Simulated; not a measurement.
## Relaxing ytterbium (hcp)

The calculation used DFT, revPBE, plane waves (420 eV) with PAW, scalar-relativistic. (PAW data from PBE, frozen cores regenerated.)

k-point mesh 9×9×5, Fermi-Dirac smearing 0.1 eV, no spin polarisation. Cell and atoms relax.

Starting structure:

```yaml
crystal:
  lattice:
    - [3.8793238081, 0.0, 0.0]
    - [-1.939661904, 3.3595929673, 0.0]
    - [0.0, 0.0, 6.3349357786]
  atoms:
    - { symbol: Yb, position: [0.3333333333, 0.6666666667, 0.25] }
    - { symbol: Yb, position: [0.6666666667, 0.3333333333, 0.75] }
hamiltonian:
  xc: revpbe
  pseudopotentials:
    kind: paw
    paw:
      Yb: "pseudopotentials/Yb.paw"
basis:
  ecutwfc: 420
  fft_grid_basis: typed
kpoints:
  mp_grid: { grid: [9, 9, 5], shift: [0, 0, 0] }
magnetization:
  spin_polarized: false
scf:
  occupations: { method: fermi_dirac, width: 0.1 }
relax:
  max_steps: 60
  f_tol: 0.01
  cell: {}
```

What cell does the relaxation end in?

P6_3/mmc with a = 3.765 Å, c = 6.192 Å (c/a = 1.645); 38.00 Å³ per atom against 41.28 at the start (-8.0 %).

How much energy does the relaxation gain?

13.2 meV per atom.

Path of the relaxation (the plane waves are chosen anew near the end, which can shift the energy a little):

```json
{"step": "0", "E − E(final) (meV/atom)": "13.15", "V (Å³/atom)": "41.281", "P (GPa)": "-1.17", "max force (eV/Å)": "0.000"}
{"step": "1", "E − E(final) (meV/atom)": "4.79", "V (Å³/atom)": "39.972", "P (GPa)": "-0.76", "max force (eV/Å)": "0.000"}
{"step": "2", "E − E(final) (meV/atom)": "-0.71", "V (Å³/atom)": "37.776", "P (GPa)": "0.09", "max force (eV/Å)": "0.000"}
{"step": "3", "E − E(final) (meV/atom)": "-0.70", "V (Å³/atom)": "37.999", "P (GPa)": "-0.01", "max force (eV/Å)": "0.000"}
{"step": "4", "E − E(final) (meV/atom)": "0.00", "V (Å³/atom)": "37.999", "P (GPa)": "-0.03", "max force (eV/Å)": "0.000"}
```

The revPBE relaxation behind this (2 atoms in its input) took 6.6 s (wall time) on 2 threads of Intel Xeon 6975P-C (Granite Rapids). The command was `dft run input.yaml --threads 2 --pin off --max-ram 5120MiB --backend cpu --events-out ev --progress --plain --runs-dir out`. The host was shared, and the program was a development build.
